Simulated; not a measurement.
# Forms of InGa₃As₂: one energy to predict

Theory: DFT PBE, scalar-relativistic, plane waves, PAW. All cells share a 420 eV cutoff and Γ-centred k meshes spaced at most about 0.3 Å⁻¹ (about 0.25 or finer for metals, 2π included). No spin polarisation.

Temperature and zero-point effects are left out. Rows are sorted by volume; energies count from the lowest form computed. Coordination counts As atoms around Ga and In (those within 1.25 times the shortest such distance or 1.15 times the sum of covalent radii, 1.27 where that leaves under three; the shortest distance is added where it exceeds 1.18 times the sum of covalent radii; a slash parts the counts of unlike sites).

```tsv
row	form	source	atoms	coordination	V (Å³/atom)	gap on mesh (eV)	ΔE (meV/atom)
1	P4/mmm	invented	6	In 2 from 3.7 Å, Ga 4/8 from 3.0 Å	20.9	0	0
2	Cmmm	invented	6	In 8 from 3.7 Å, Ga 4/4 from 2.9 Å	22.2	0	29
3	R-3m	invented	6	In 6, Ga 2 from 3.0 Å	23.0	0	?
4	P6/mmm	invented	6	In 6 from 3.7 Å, Ga 4	23.6	0	2
5	P4/mmm	invented	6	In 2, Ga 4 from 2.9 Å/8 from 3.9 Å	34.1	0	220
```

The cell of row 3:

```xyz
6
Lattice="2.6163 1.5105 5.8223 -2.6163 1.5105 5.8223 0.0000 -3.0211 5.8223" Properties=species:S:1:pos:R:3 pbc="T T T"
In    0.0000    0.0000    8.7335
Ga   -1.3082   -0.7553    5.8223
Ga    1.3082   -0.7553    5.8223
Ga    0.0000    1.5105    5.8223
As    0.0000    0.0000   14.2278
As    0.0000    0.0000    3.2391
```

**Question.** How far above the lowest form does the open row lie?

**Answer.** 142 meV/atom, which puts it above row 2 and below row 5. Counting As atoms around Ga and In, row 3 has In 6, Ga 2 from 3.0 Å and the lowest form (row 1) has In 2 from 3.7 Å, Ga 4/8 from 3.0 Å.

An observed structure of this formula, if there is one, may be missing.

Even the lowest of the cells shown lies +0.11 eV/atom against the elements. Cells relaxed within their symmetry can be saddle points. Some candidate types were left out of the draw beforehand, so a known form may be missing.
